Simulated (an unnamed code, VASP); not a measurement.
## TlCl in VASP and in the unnamed code

```
Tl Cl
1.0
     3.83883    0.00000    0.00000
     0.00000    3.83883    0.00000
     0.00000    0.00000    3.77510
Tl Cl
1 1
Direct
  0.00000 0.00000 0.00000
  0.50000 0.50000 0.50000
```

Change from the starting cell: uniaxial_z strain -1.7%.

Alike in both runs: task single point; functional r2SCAN; k mesh 6 × 6 × 6; no spin polarisation.

```csv
,VASP,unnamed code
version,VASP 6.6.1,unnamed code
potentials or method,"VASP PAW PBE potentials, release 64 (Tl_d, Cl)","plane waves, PAW"
plane-wave cutoff (eV),520,500
occupations,"gaussian, width 0.01 eV",fixed
valence electrons in the cell,20,20
```

|  | VASP | unnamed code | unnamed code less VASP |
| --- | --- | --- | --- |
| gap on the k mesh at the Fermi level (eV) | 2.39 | 2.38 | -0.007 |
| pressure (GPa) | 0.4 | 0.5 | +0.08 |
| largest component of the traceless stress (GPa) | 0.33 | 0.33 | 0.000 |

Caveats: the PAW data sets were made with another functional, which shifts forces and pressure a little (VASP); spin-orbit coupling is left out, which as a rule narrows the gap of such compounds by several tenths of an eV. A k mesh can miss the band edges.
